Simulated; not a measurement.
(110) slab of diamond Si, 28.8 Å thick as cut, ended by OH

PAW, plane waves, no spin–orbit coupling unless named; atoms relaxed with PBEsol, the curve by HSE06. The curve holds the local part of the PAW potentials, so its shape inside matter depends on the files.

```
Si O H
1.0
     2.71639   -2.71639    0.00000
     0.00000    0.00000    5.43279
   -31.33312  -31.33312    0.00000
Si O H
32 4 4
Direct
  0.00013 0.99941 0.69504
  0.00063 0.00019 0.52166
  0.00113 0.00104 0.34826
  0.01041 0.00462 0.17346
  0.99118 0.24596 0.82653
  0.00026 0.24965 0.65171
  0.00075 0.25045 0.47831
  0.00130 0.25131 0.30493
  0.99941 0.00244 0.78194
  0.00039 0.99977 0.60836
  0.00087 0.00063 0.43495
  0.00148 0.00129 0.26161
  0.00003 0.24945 0.73836
  0.00051 0.25002 0.56502
  0.00098 0.25089 0.39161
  0.00223 0.24835 0.21804
  0.49116 0.50231 0.82654
  0.50026 0.49955 0.65171
  0.50074 0.50041 0.47830
  0.50130 0.50126 0.30492
  0.49940 0.74602 0.78195
  0.50039 0.74981 0.60837
  0.50087 0.75067 0.43496
  0.50148 0.75155 0.26161
  0.50003 0.49918 0.73836
  0.50050 0.49998 0.56501
  0.50099 0.50085 0.39160
  0.50224 0.50477 0.21802
  0.50013 0.74947 0.69505
  0.50063 0.75023 0.52167
  0.50113 0.75113 0.34826
  0.51046 0.74823 0.17341
  0.02802 0.20900 0.14489
  0.97316 0.04152 0.85508
  0.47300 0.70654 0.85510
  0.52846 0.54397 0.14484
  0.82812 0.33059 0.14378
  0.17319 0.92007 0.85619
  0.67312 0.82786 0.85621
  0.32834 0.42266 0.14375
```

Planar mean of the electrostatic potential energy along the normal, from the vacuum level:

(z (Å), v (eV)): (0.00, 0.00), (0.30, 0.00), (0.74, 0.00), (1.03, 0.00), (1.33, 0.00), (1.62, 0.00), (2.07, 0.00), (2.36, 0.00), (2.66, 0.00), (3.10, 0.00), (3.40, 0.00), (3.69, 0.00), (3.99, 0.00), (4.43, -0.01), (4.73, -0.04), (5.02, -0.12), (5.47, -0.64), (5.76, -2.08), (6.06, -6.57), (6.35, -10.81), (6.79, -9.27), (7.09, -9.45), (7.39, -12.99), (7.68, -14.79), (8.12, -11.18), (8.42, -7.12), (8.71, -5.87), (9.16, -10.04), (9.45, -13.69), (9.75, -14.45), (10.04, -11.78), (10.49, -6.39), (10.78, -6.47), (11.08, -9.90), (11.52, -14.48), (11.82, -13.56), (12.11, -9.87), (12.41, -6.51), (12.85, -7.93), (13.15, -12.00), (13.44, -14.50), (13.88, -11.92), (14.18, -7.86), (14.48, -6.12), (14.77, -7.93), (15.21, -13.62), (15.51, -14.48), (15.80, -11.92), (16.25, -6.51), (16.54, -6.55), (16.84, -9.95), (17.13, -13.61), (17.58, -13.57), (17.87, -9.87), (18.17, -6.51), (18.61, -7.92), (18.91, -11.98), (19.20, -14.49), (19.50, -13.58), (19.94, -7.87), (20.24, -6.11), (20.53, -7.91), (20.97, -13.60), (21.27, -14.48), (21.57, -11.95), (21.86, -7.88), (22.30, -6.53), (22.60, -9.91), (22.89, -13.59), (23.19, -14.49), (23.63, -9.90), (23.93, -6.53), (24.22, -6.53), (24.67, -11.95), (24.96, -14.49), (25.26, -13.60), (25.55, -9.92), (26.00, -6.11), (26.29, -7.88), (26.59, -11.94), (27.03, -14.49), (27.33, -11.98), (27.62, -7.91), (27.92, -6.11), (28.36, -9.88), (28.65, -13.57), (28.95, -14.49), (29.39, -9.94), (29.69, -6.54), (29.98, -6.52), (30.28, -9.88), (30.72, -14.48), (31.02, -13.61), (31.31, -9.94), (31.76, -6.11), (32.05, -7.87), (32.35, -11.93), (32.64, -14.47), (33.09, -11.95), (33.38, -7.86), (33.68, -6.02), (34.12, -9.72), (34.42, -13.49), (34.71, -14.52), (35.01, -12.08), (35.45, -6.44), (35.74, -6.08), (36.04, -9.04), (36.48, -14.37), (36.78, -14.27), (37.07, -11.12), (37.37, -8.90), (37.81, -11.10), (38.11, -9.08), (38.40, -4.05), (38.70, -1.06), (39.14, -0.21), (39.44, -0.07), (39.73, -0.03), (40.18, 0.00), (40.47, 0.00), (40.77, 0.00), (41.06, 0.00), (41.51, 0.00), (41.80, 0.00), (42.10, 0.00), (42.54, 0.00), (42.83, 0.00), (43.13, 0.00), (43.43, 0.00), (43.87, 0.00), (44.16, 0.00)

Question: How far below the vacuum level do the top filled and the lowest empty level lie, by each functional?

Answer: PBEsol: 5.37 and 4.74 eV (gap 0.63 eV, a 6×4×1 mesh); HSE06: 5.87 and 4.52 eV (gap 1.35 eV, a 4×3×1 mesh). Either level can be a surface state and not a band edge of the crystal.

The hydroxyl groups lie almost flat on both faces, each hydrogen pointing to the oxygen of a neighbouring group, so the OH layer forms hydrogen-bonded chains rather than a set of isolated groups. This matters for the level positions. Electronegative oxygen outside the silicon gives a surface dipole that pulls the levels down from vacuum, while the nearly in-plane O–H bonds probably do little to offset it. Hydroxyls with their hydrogens turned outward would be expected to bring both levels closer to vacuum.

From PBEsol to HSE06 the gap widens from 0.63 to 1.35 eV, more through the lowering of the filled level than the raising of the empty one, probably because of nonlocal exchange, with some effect of the differing meshes possible. The HSE06 gap exceeds that of bulk silicon. Confinement in the thin slab is one possible reason; another is a coarse mesh that misses the off-centre conduction minimum. The gap therefore doesn't by itself measure confinement.

Wall time of the runs: PBEsol single point (2 atoms), 2.1 s on one NVIDIA GB300 GPU, with 8 threads; PBEsol relaxation (40 atoms), 25 s on one NVIDIA GB200 GPU, with 8 threads; HSE06 single point (2 runs, 2 to 40 atoms), 22 to 54 s each on one NVIDIA GB200 or GB300 GPU, with 8 threads. They ran on one NVIDIA GB200 or GB300 GPU, with 8 threads of Arm Neoverse V2. The times give a sense of scale, and aren't a controlled comparison. The hosts were shared with other jobs. The program was a development build.
